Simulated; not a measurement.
# The valence band of BP as photoemission sees it

Wanted: projected DOS of BP, weighted into photoemission and X-ray emission spectra, at several levels of theory.

Method: DFT, PBEsol, plane-wave PAW, default files, scalar-relativistic, in the first sound run; inputs show where later runs differ.

### Step 1. Starting point

It takes space group F-43m (No. 216, cubic). Conventional cell: a = 4.538 Å, b = 4.538 Å, c = 4.538 Å, α = 90.00°, β = 90.00°, γ = 90.00°. Nearest to P lie 4 B at 1.97 Å. Nearest to B lie 4 P at 1.97 Å. Farther neighbours are not listed.

### Step 2. Self-consistent run, DOS and bands

The base run gives the projected DOS, from which the spectra are built. The DOS is taken on a denser mesh than the density.

Contents of input.yaml:

```yaml
crystal:
  lattice:
    - [0.0, 2.269, 2.269]
    - [2.269, 0.0, 2.269]
    - [2.269, 2.269, 0.0]
  atoms:
    - { symbol: P, position: [0.75, 0.75, 0.75] }
    - { symbol: B, position: [0.0, 0.0, 0.0] }
kpoints:
  mp_grid: { grid: [10, 10, 10] }
  band_path:
    path:
      - [[0.0, 0.0, 0.0], [-0.5, -0.5, 0.0], [-0.375, -0.375, 0.25]]
      - [[-0.375, 0.0, 0.375], [0.0, 0.0, 0.0], [0.0, 0.0, 0.5], [-0.5, -0.25, 0.25], [-0.5, -0.5, 0.0]]
    npoints: 15
scf:
  occupations: { method: fermi_dirac, width: 0.02 }
  n_extra_bands: 8
hamiltonian:
  xc: pbesol
  pseudopotentials: { kind: paw }
output:
  forces: true
  stress: true
  dos:
    projected: true
    de: 0.05
    e_range: [-36, 12]
    nscf_kmesh: { grid: [18, 18, 18] }
  fatbands: true
  write_density: true
  write_potential: true
  elf: true
  volumetric_format: npy
```

Launch:

```bash
> dft run input.yaml --threads 2 --pin off --max-ram 4096MiB --backend cpu --events-out ev --progress --plain --runs-dir out
```

Numbers of over 12 decimals in the logs are rounded to 6 here.

The program printed:

```text
scf.n_extra_bands = 8 over 4 filled bands (N_el = 8.0): the run solves 12 bands
Engine: dft, aarch64-unknown-linux-gnu
Pseudopotentials: kind: paw
Pseudopotential: P, paw, valence charge 5, recommended cutoff 420 eV (normal), P.paw
Pseudopotential: B, paw, valence charge 3, recommended cutoff 420 eV (normal), B.paw
Functional definition: PBEsol
  exchange = pbesol_x
  correlation = pbesol_c
Crystal: 2 atoms, lattice volume = 23.363 Å³
Basis set: ecut = 420 eV, 459 PW (Γ), exchange–correlation on 48×48×48 points (8 copies of the dense FFT grid, shifted against one another)
Bands: 12, of which v1, the nominal top of the filled ones, is band 4 counted from 1 (3 counted from 0)
Symmetry: 24 space group operations
Space group: F-43m (ITA 216), of the structure as read, at distance tolerance 2.9e-5 Å
k-points: 47 of 1000 (time reversal used)
Non-local potential: P, projectors of the file, l = 0: 2, l = 1: 2, l = 2: 2
Non-local potential: B, projectors of the file, l = 0: 2, l = 1: 2, l = 2: 1
PAW form: soft (Blöchl's): semilocal exchange-correlation on the pseudo side does not see the compensation charge
PAW frozen core: P, regenerated for the run's functional, and the local potential with it (the file was generated under x = pbe(κ = 0.804, μ = 0.219515), c = pbe(β = 0.066725))
PAW frozen core: B, regenerated for the run's functional, and the local potential with it (the file was generated under x = pbe(κ = 0.804, μ = 0.219515), c = pbe(β = 0.066725))
PAW one-centre angular grid: P, 110 points (default); XC on 64 Gauss nodes
PAW one-centre angular grid: B, 110 points (default); XC on 64 Gauss nodes
Initial density: superposition of atomic densities (neutral atoms: chi_scale 0, normalization atom), corrected by the library's trained network
Initial wavefunctions: pseudopotential atomic-orbital guess
Functional: x = pbesol(κ = 0.804, μ = 0.123457), c = pbesol(β = 0.046)
SCF iter   1: F=—  HF=-893.589013 eV  |F-HF|=—  |Δ(HF+E_count)|=         —  Δρ=4.53e-3  dr2=5.94e-3  ethr=1.77e-3  ⟨swp⟩=6.3  Hψ=4413  notcnv=0  defer=2
preconditioner: auto → none  [insulator: Δε(μ)=1.101 eV  Ē_g=17.100 eV  σ=0.020 eV  W_gap=1.00  n_scr=0 (ndim 8)  ℏωp=21.7 eV  f_vac=0.000  D(μ)=0.00/eV (n_scr^D=0)  ε∞_Penn≈2.6]
SCF iter   2: F=—  HF=-893.587563 eV  |F-HF|=—  |Δ(HF+E_count)|=   1.45e-3  Δρ=1.64e-3  dr2=6.87e-4  ethr=7.43e-5  ⟨swp⟩=2.1  Hψ=1185  notcnv=0  defer=121
SCF iter   3: F=—  HF=-893.587405 eV  |F-HF|=—  |Δ(HF+E_count)|=   1.58e-4  Δρ=5.34e-4  dr2=6.02e-5  ethr=8.59e-6  ⟨swp⟩=2.4  Hψ=629  notcnv=0  defer=132
SCF iter   4: F=—  HF=-893.587404 eV  |F-HF|=—  |Δ(HF+E_count)|=   8.63e-7  Δρ=1.27e-4  dr2=2.01e-6  ethr=7.52e-7  ⟨swp⟩=2.0  Hψ=617  notcnv=0  defer=132
SCF iter   5: F=—  HF=-893.587405 eV  |F-HF|=—  |Δ(HF+E_count)|=   1.06e-6  Δρ=3.13e-5  dr2=2.91e-7  ethr=2.51e-8  ⟨swp⟩=2.6  Hψ=629  notcnv=0  defer=132
SCF iter   6: F=-893.587405 eV  HF=-893.587405 eV  |F-HF|=1.83e-8  |Δ(HF+E_count)|=   8.53e-8  Δρ=9.52e-6  dr2=2.55e-8  ethr=1.25e-9  ⟨swp⟩=12.0  Hψ=3474  notcnv=0
SCF 1 converged in 6 iterations: F = -893.587405 eV  dr2 = 2.55e-8
  greatest PAW one-centre occupation: 0.771 electrons in one spin orbital (limit 2), on the P atom at site 0 (counted from 0), in its partial waves of l = 0
NSCF: frozen V_eff on 92 k-points
NSCF: frozen V_eff on 195 k-points
SCF converged after 6 iterations
Free energy (F): -893.587405 eV
Harris-Foulkes:  -893.587405 eV  (|F-HF|=1.83e-8)
Internal energy: -893.587405 eV  (E = F + TS)
E sigma→0 (E₀):  -893.587405 eV
Fermi energy:    9.784087 eV
--- Per-component energies (eV) ---
  E_band       = 21.683206
  E_kinetic    = 121.379714
  E_local      = -67.680025  (includes V_loc(G=0)·N_el)
  E_nonlocal   = 45.208605
  E_hartree    = 16.733179
  E_xc         = -94.180933
  E_vxc        = -100.347117  (∫ρ·V_xc dr)
  E_paw        = -629.617235  (= ΣΔE_a)
  E_vpaw       = -10.344176  (= ΣTr[D̂ρ^β])
  E_aug_tail   = 0.000000  (compensation charges beyond the density's cutoff)
  E_ewald      = -285.491518
  E_core_change = 0.060807  (= ΣΔE_core)
  E_smearing   = -0.000000  (= −TS)
  E_closure    = -0.000000  (closes the sum)
  Σ components = -893.587405   (vs F -893.587405, Δ=0.00e0)
--- Forces (eV/Å), atoms counted from 1 ---
  atom   1  P      0.00000000    -0.00000000     0.00000000
  atom   2  B     -0.00000000     0.00000000     0.00000000
  max |Σ_I F_I| component: 3.89e-16 eV/Å
--- Stress (GPa, compression-positive) ---
       -1.958761       0.000000      -0.000000
        0.000000      -1.958761       0.000000
       -0.000000       0.000000      -1.958761
  P = ⅓ Tr σ = -1.9588 GPa (-19.588 kbar)
--- Band table (eV; the first three rows and the last of 47) ---
  k-point 0: bands = [-6.2625, 9.2237, 9.2237, 9.2237, 12.5860, 12.5860, 12.5860, 16.5636, ... 4 higher]
  k-point 1: bands = [-6.0819, 7.9138, 8.9268, 8.9268, 12.9954, 12.9954, 13.0155, 17.0831, ... 4 higher]
  k-point 2: bands = [-5.5468, 5.5617, 8.3658, 8.3658, 13.2026, 13.7117, 13.7117, 18.2295, ... 4 higher]
  k-point 46: bands = [-1.1363, 1.1043, 3.6385, 3.8059, 13.7348, 14.5261, 17.4033, 17.8199, ... 4 higher]
```

Run time: 4 s. Hardware: 2 threads of Arm Neoverse V1, shared host; peak memory 0.28 GiB.

Numbers from this step:

```yaml
free_energy: -893.5874 eV
fermi_energy: 9.784 eV
symmetry_operations: 24
pressure: -1.959 GPa
gap_on_the_k_mesh: 1.135 eV
zero_of_energy: valence-band maximum
share_of_occupied_states_in_no_projected_shell: 0.0069 of the occupied states in the window
gap_on_the_path: 1.135 eV
least_direct_gap_on_the_path: 3.362 eV
valence_top_on_path: 0 eV
```

Electronic bands along the path, in eV, zero at the valence-band maximum; v1 is the highest filled band, c1 the lowest empty one:

| point | v4 | v3 | v2 | v1 | c1 | c2 | c3 |
| --- | --- | --- | --- | --- | --- | --- | --- |
| Γ | -15.49 | 0.00 | 0.00 | 0.00 | 3.36 | 3.36 | 3.36 |
| 0.53 of the way | -13.80 | -4.06 | -2.92 | -2.92 | 1.62 | 4.45 | 8.06 |
| X | -10.61 | -8.59 | -4.14 | -4.14 | 1.23 | 1.52 | 12.04 |
| 0.53 of the way | -10.55 | -8.46 | -5.20 | -3.96 | 1.55 | 3.06 | 11.20 |
| U | -10.61 | -8.17 | -6.29 | -3.52 | 2.03 | 5.90 | 9.67 |
| jump to K | -10.61 | -8.17 | -6.29 | -3.52 | 2.03 | 5.90 | 9.67 |
| 0.53 of the way | -14.04 | -4.57 | -3.60 | -0.93 | 4.56 | 4.83 | 5.84 |
| Γ | -15.49 | 0.00 | 0.00 | 0.00 | 3.36 | 3.36 | 3.36 |
| 0.47 of the way | -14.52 | -4.47 | -1.04 | -1.04 | 3.96 | 4.66 | 4.66 |
| L | -12.14 | -9.09 | -1.76 | -1.76 | 3.72 | 4.64 | 4.64 |
| 0.47 of the way | -11.56 | -8.56 | -4.32 | -2.98 | 4.05 | 5.04 | 7.88 |
| W | -10.33 | -8.05 | -5.73 | -5.53 | 5.23 | 6.63 | 7.18 |
| 0.53 of the way | -10.49 | -8.39 | -4.89 | -4.83 | 2.62 | 3.05 | 10.37 |
| X | -10.61 | -8.59 | -4.14 | -4.14 | 1.23 | 1.52 | 12.04 |

Of the projections kept (P s, P p, B s, B p, not projected), the largest for each band there; the rest of the weight can lie on other orbitals:

```
point        v4        v3        v2        v1        c1                  c2        c3
    Γ  P s 0.52  B p 0.57  B p 0.57  B p 0.57  P p 0.59            P p 0.59  P p 0.59
    X  P s 0.55  P p 0.61  P p 0.53  P p 0.53  B s 0.46            B p 0.45  B p 0.42
    U  P s 0.57  P p 0.54  P p 0.54  P p 0.52  B p 0.25  not projected 0.43  P p 0.41
    K  P s 0.57  P p 0.54  P p 0.54  P p 0.52  B p 0.25  not projected 0.43  P p 0.41
    Γ  P s 0.52  B p 0.57  B p 0.57  B p 0.57  P p 0.59            P p 0.59  P p 0.59
    L  P s 0.51  P p 0.55  B p 0.50  B p 0.50  B s 0.43            P p 0.42  P p 0.42
```

The electronic bands as a text plot (rows in eV, shown from -8.0 to 3.4 only):

```
    3.1 |+++     +          +                                +
    2.7 |   +     +    +   +                                  +
    2.2 |    +           ++                                   ++
    1.7 |     ++   ++++++                                      ++
    1.2 |       +++++++                                         +
    0.8 |
    0.3 |
   -0.2 |**                        *******
   -0.7 | **                     **  *  * **
   -1.1 |   *                   *   *    *  **
   -1.6 |    *                 *   **         *****
   -2.1 |    *               **   **              ***
   -2.6 |     *             *                      * *
   -3.0 |      **         **     **       *         *
   -3.5 |     *  **      *                 *          **
   -4.0 |      *   ******       **                   *          *
   -4.4 |             *                     *           *      *
   -4.9 |       *      *       *                      *  *   **
   -5.4 |        *      *     * *                      *  ***
   -5.9 |                   ** *             *          ****
   -6.3 |         *      ***  *
   -6.8 |                    *                *
   -7.3 |                   *
   -7.8 |          *      **                             *
         Γ           X  U|K            Γ         L        W     X
```

The DOS has structure finer than the step of the table below, so its rows give means over 1 eV, whole bins alone (the curve runs from -17.0 to 12.5 eV). Peaks (eV: height): total -8.1: 1.56, -4.1: 1.14, 3.9: 2.05, 5.6: 1.43; P 3p -8.1: 0.804, -4.1: 0.571, 3.9: 0.438, 5.4: 0.475; B 2p -10.7: 0.249, -4.1: 0.492, 3.9: 0.662, 5.6: 0.377; P 3s -10.7: 0.357, 3.9: 0.272, 5.6: 0.0965, 7.5: 0.109; B 2s -8.1: 0.477, 3.9: 0.262, 5.6: 0.130, 7.7: 0.128.

DOS against E, zero at the valence-band maximum; means over each step; values in states/eV/cell:

```
E (eV)   total     P 3p     B 2p     P 3s     B 2s
   -16  5.8e-4   6.4e-6   1.0e-5   3.0e-4   2.7e-4
   -15   0.137   0.0111   0.0174   0.0597   0.0484
   -14   0.274   0.0350   0.0570    0.108   0.0730
   -13   0.397   0.0528   0.0973    0.159   0.0861
   -12   0.603   0.0615    0.163    0.270    0.106
   -11   0.558   0.0347    0.188    0.283   0.0500
   -10  0.0303   4.8e-4   0.0117   0.0173   6.7e-4
    -9   0.115   0.0612   0.0293  0.00309   0.0205
    -8   0.855    0.432    0.141   0.0463    0.230
    -7   0.400    0.183   0.0914   0.0453   0.0778
    -6   0.617    0.306    0.217   0.0366   0.0534
    -5   0.779    0.382    0.301   0.0346   0.0555
    -4    1.05    0.522    0.450   0.0272   0.0440
    -3   0.987    0.487    0.446   0.0173   0.0280
    -2   0.811    0.393    0.386  0.00866   0.0142
    -1   0.333    0.153    0.166  0.00281  0.00479
     0  0.0517   0.0220   0.0277   2.0e-4   3.8e-4
     1  0.0374  0.00952  0.00700  0.00382   0.0112
     2   0.367   0.0853   0.0984   0.0459   0.0716
     3   0.716    0.181    0.228   0.0765   0.0848
     4    1.21    0.289    0.413    0.132    0.111
     5    1.10    0.380    0.313   0.0659   0.0913
     6    1.00    0.308    0.272   0.0648   0.0853
     7   0.861    0.232    0.225   0.0717   0.0894
     8   0.982    0.232    0.239    0.103    0.115
     9   0.819    0.209    0.208   0.0573   0.0747
    10   0.916    0.186    0.202   0.0545   0.0528
    11   0.813    0.125    0.132   0.0345   0.0341
    12   0.987   0.0787   0.0883   0.0377   0.0249
```

This run's widths, added to any smearing of the DOS itself: Gaussian 0.6 eV, Lorentzian 0.1 eV plus 0.03 an eV of depth. The intensity by binding energy, zero at the valence-band maximum; values in % of the maximum within 13 eV:

```csv
binding energy (eV),21.2 eV,40.8 eV,400 eV,1486.7 eV,9251.7 eV
-1.0,1.04,1.16,1.07,0.559,0.304
-0.5,1.72,1.82,1.58,0.769,0.369
0.0,6.84,6.60,4.98,2.04,0.645
0.5,20.7,19.7,14.7,5.77,1.50
1.0,36.1,34.3,27.0,10.6,2.81
1.5,57.4,54.6,44.5,17.5,4.64
2.0,81.4,77.6,65.1,25.8,6.97
2.5,90.7,87.5,75.5,30.6,9.09
3.0,95.2,93.1,82.5,34.5,11.3
3.5,99.1,98.3,89.2,38.3,13.6
4.0,97.8,98.7,91.6,40.5,15.6
4.5,83.3,86.9,82.9,38.7,16.9
5.0,71.0,76.7,75.7,37.1,17.8
5.5,65.2,71.9,73.3,36.8,18.6
6.0,54.4,62.0,65.3,34.2,18.5
6.5,35.7,46.0,51.1,29.9,18.7
7.0,34.4,48.9,55.8,33.5,21.6
7.5,46.0,68.5,77.6,43.8,25.8
8.0,58.3,88.8,99.4,51.6,26.3
8.5,37.0,54.6,60.8,30.9,15.1
9.0,14.0,20.8,23.3,13.2,7.89
9.5,5.62,10.3,12.2,9.81,8.32
10.0,7.06,15.1,19.3,20.2,20.1
10.5,19.0,40.5,53.1,60.1,61.8
11.0,22.2,63.5,82.6,92.0,93.9
11.5,-,71.9,91.8,99.1,99.6
12.0,-,73.6,92.4,97.4,96.7
12.5,-,64.0,79.1,81.5,79.9
13.0,-,53.1,64.6,65.1,63.2
13.5,-,44.9,54.0,53.8,51.8
14.0,-,37.6,45.1,44.6,42.7
14.5,-,30.0,36.0,35.6,34.1
15.0,-,20.8,25.1,24.9,23.9
15.5,-,10.4,12.6,12.5,12.0
16.0,-,4.35,5.28,5.21,4.98
16.5,-,2.44,2.95,2.88,2.75
```

Maxima picked by a test of local sharpness, so broad peaks and shoulders can be missing; peaks within 0.45 eV of a curve's cut are left out. Valence peaks, by row:

| photon energy (eV) | binding energy (eV) | height (% of the maximum within 13 eV) | main shell | its share (%) |
| --- | --- | --- | --- | --- |
| 21.2 | 7.989 | 58.66 | B 2p | 36.69 |
| 21.2 | 3.739 | 100 | B 2p | 73.67 |
| 40.8 | 11.84 | 74.29 | P 3s | 36.03 |
| 40.8 | 7.989 | 89.31 | B 2s | 55.85 |
| 40.8 | 3.789 | 100 | B 2p | 68.21 |
| 400 | 11.79 | 93.85 | P 3s | 77.15 |
| 400 | 7.989 | 100 | P 3p | 57.39 |
| 400 | 3.889 | 92.11 | P 3p | 82.6 |
| 1487 | 11.69 | 100 | P 3s | 91.05 |
| 1487 | 7.939 | 52.31 | P 3p | 39.22 |
| 1487 | 3.989 | 40.57 | P 3p | 66.68 |
| 9252 | 11.64 | 100 | P 3s | 97.34 |
| 9252 | 7.789 | 27.53 | P 3s | 72.39 |

The intensity has structure finer than the step of the table below, so its rows give means over 1 eV, whole bins alone (the curve runs from -17.0 to 1.44 eV). Peaks (eV: height): P K-beta -8.0: 67.7, -3.8: 100.0; P L2,3 -11.7: 100.0, -7.7: 20.9; B K -11.1: 35.5, -3.8: 99.9.

Shapes are the site's partial DOS without matrix elements, which overweights lines from ligand s bands. Table of intensity by emission energy less the core level's binding energy, zero at the valence-band maximum; means over each step; values in % of the unpolarised maximum:

```csv
emission energy less the core level's binding energy (eV),P K-beta,"P L2,3",B K
-16,1.55,4.86,1.19
-15,3.73,22.4,4.94
-14,7.36,41.0,12.4
-13,10.5,61.9,21.1
-12,11.8,93.7,32.1
-11,9.40,91.2,33.5
-10,8.33,23.0,9.91
-9,25.8,6.13,10.1
-8,61.9,17.3,27.3
-7,49.1,18.0,23.5
-6,61.4,14.9,46.0
-5,79.1,13.8,66.7
-4,96.6,11.0,94.2
-3,94.2,7.24,96.5
-2,74.4,3.84,82.4
-1,37.2,1.48,38.9
0,11.8,0.371,8.46
```

Shapes are the site's partial DOS without matrix elements, which overweights lines from ligand s bands. Emission peaks, by row:

| line | energy (eV) | height (%) |
| --- | --- | --- |
| P K-beta | -7.939 | 67.74 |
| P K-beta | -3.739 | 100 |
| P L2,3 | -11.69 | 100 |
| P L2,3 | -7.689 | 20.92 |
| B K | -11.09 | 35.56 |
| B K | -7.939 | 30.3 |
| B K | -3.739 | 100 |

ELF in the ac plane of a cell with a along [110], b along [-110] and c along [001] of the cube at fractional y = 0.000, with atoms of P and B within 0.2 Å of it. It is the smooth field of the valence electrons, not physical close to the nuclei.

Values, 7 rows by 16 columns, each cell a mean:
```
0.29 0.41 0.41 0.25 0.21 0.34 0.44 0.33 0.29 0.41 0.41 0.25 0.21 0.34 0.44 0.33
0.47 0.33 0.14 0.04 0.02 0.08 0.25 0.43 0.47 0.33 0.14 0.04 0.02 0.08 0.25 0.43
0.11 0.07 0.06 0.09 0.10 0.07 0.06 0.09 0.11 0.07 0.06 0.09 0.10 0.07 0.06 0.09
0.04 0.12 0.33 0.53 0.56 0.42 0.19 0.06 0.04 0.12 0.33 0.53 0.56 0.42 0.19 0.06
0.21 0.43 0.53 0.29 0.25 0.43 0.52 0.29 0.21 0.43 0.53 0.29 0.25 0.43 0.52 0.29
0.59 0.83 0.83 0.32 0.15 0.67 0.88 0.70 0.59 0.83 0.83 0.32 0.15 0.67 0.88 0.70
0.20 0.66 0.86 0.74 0.67 0.84 0.80 0.36 0.20 0.66 0.86 0.74 0.67 0.84 0.80 0.36
```
Columns run along a (6.4 Å), rows up along c (4.5 Å), edges of the conventional cell, whose origin can differ from the input's. Atoms in or near the plane, at fractional coordinates: P at (0.75, 0.25), P at (0.25, 0.25), B at (0.50, 0.00), B at (0.00, 0.00).

Electrostatic potential energy in the ac plane of a cell with a along [110], b along [-110] and c along [001] of the cube at fractional y = 0.000, with atoms of P and B within 0.2 Å of it. With pseudopotentials it is smooth inside the atoms' cores, unlike the true potential.

Values in eV, 7 rows by 16 columns, each cell a mean:
```
-32  -9   8  11  11  10   1 -24 -32  -9   8  11  11  10   1 -24
  8  10  12  12  12  12  11   9   8  10  12  12  12  12  11   9
 11  12  12  12  12  12  12  11  11  12  12  12  12  12  12  11
 12  11   8   4   3   7  10  11  12  11   8   4   3   7  10  11
 11   7 -12 -42 -48 -26   1  10  11   7 -12 -42 -48 -26   1  10
  3   3 -18 -51 -56 -34  -2   4   3   3 -18 -51 -56 -34  -2   4
-44 -17   2  -4  -6   1  -5 -35 -44 -17   2  -4  -6   1  -5 -35
```
Columns run along a (6.4 Å; values clipped at the 3rd and 97th percentile), rows up along c (4.5 Å), edges of the conventional cell, whose origin can differ from the input's. Atoms in or near the plane, at fractional coordinates: P at (0.75, 0.25), P at (0.25, 0.25), B at (0.50, 0.00), B at (0.00, 0.00).

Valence density in the ac plane of a cell with a along [110], b along [-110] and c along [001] of the cube at fractional y = 0.000, with atoms of P and B within 0.2 Å of it. It is the smooth field of the valence electrons, not physical close to the nuclei.

Ten even steps from '_' (0.05 e/Å³) to '@' (0.85 e/Å³), each cell a mean:
```
****==::....--++******==::....--++**
**==::______..--++**==::______..--++
--::..________..----::..________..--
..______________....______________..
____________________________________
______..::::..__________..::::..____
____::==**++--..______::==**++--..__
__..==**++**++::..__..==**++**++::..
::--**++__::**++::::--**++__::**++::
++**@@%%--++@@%%++++**@@%%--++@@%%++
##@@@@@@##%%@@@@%%##@@@@@@##%%@@@@%%
==%%##++==++**%%**==%%##++==++**%%**
```
Columns run along a (6.4 Å), rows up along c (4.5 Å), edges of the conventional cell, whose origin can differ from the input's. Atoms in or near the plane, at fractional coordinates: P at (0.75, 0.25), P at (0.25, 0.25), B at (0.50, 0.00), B at (0.00, 0.00).

The spectra weight each projected shell by its atomic cross section (Dirac–Hartree–Slater) and angular factor, for linear light with the analyser at 0° from the polarisation. Broadening, on top of any smearing of the DOS itself: a Gaussian of 0.6 eV and a Lorentzian of 0.1 eV plus 0.03 times the binding energy (full widths), Fermi edge at 77 K. Curves are cut 10 eV under the photon energy, above any shell that the free atom's threshold puts out of reach, or at the lower edge of the window: 11.2 eV at 21.2 eV, 17 eV at 40.8 eV, 17 eV at 400 eV, 17 eV at 1486.7 eV and 17 eV at 9251.7 eV. Dipole terms alone, which is rough above 3 keV; no background, satellites or final-state effects.

Share of each shell in the spectrum's area (%), by photon energy:

| shell | 21.2 eV | 40.8 eV | 400 eV | 1486.7 eV | 9251.7 eV |
| --- | --- | --- | --- | --- | --- |
| P 3s | 0.7 | 13.8 | 35.1 | 63.9 | 90.5 |
| P 3p | 21.9 | 13.1 | 50.1 | 26.2 | 4.4 |
| B 2s | 9.5 | 24.8 | 13.3 | 9.7 | 5.1 |
| B 2p | 67.9 | 48.3 | 1.5 | 0.2 | 0.0 |

Cross sections used, in Mb an electron:

```
shell  21.2 eV  40.8 eV  400 eV  1486.7 eV  9251.7 eV
 P 3s    0.075     0.21   0.010     7.5e-4     7.2e-6
 P 3p     0.40     0.15  0.0063     1.6e-4     2.9e-7
 B 2s     0.80     0.48  0.0049     1.4e-4     5.0e-7
 B 2p      1.6     0.36  3.2e-4     2.4e-6     1.4e-9
```

At this level the gap is 1.13 eV on the path.

[end of part 1 of 4]

[Logs are printed without paths, hosts, clocks, repeated set-up lines and the standing remarks that a program may print on its own settings, such as how far it seeks lower states.]

[Hosts, paths, dates, database ids (printed as entryN), source tags and the programs' standing remarks are cut or masked in the printed files.]

[Maps of the electrostatic potential energy from the program leave out the sawtooth potential of an applied field or a dipole correction, so their vacuum need not be flat; work functions include it.]

[Peak lists hold at most the 14 tallest peaks of each spectrum; further lines can be left out.]
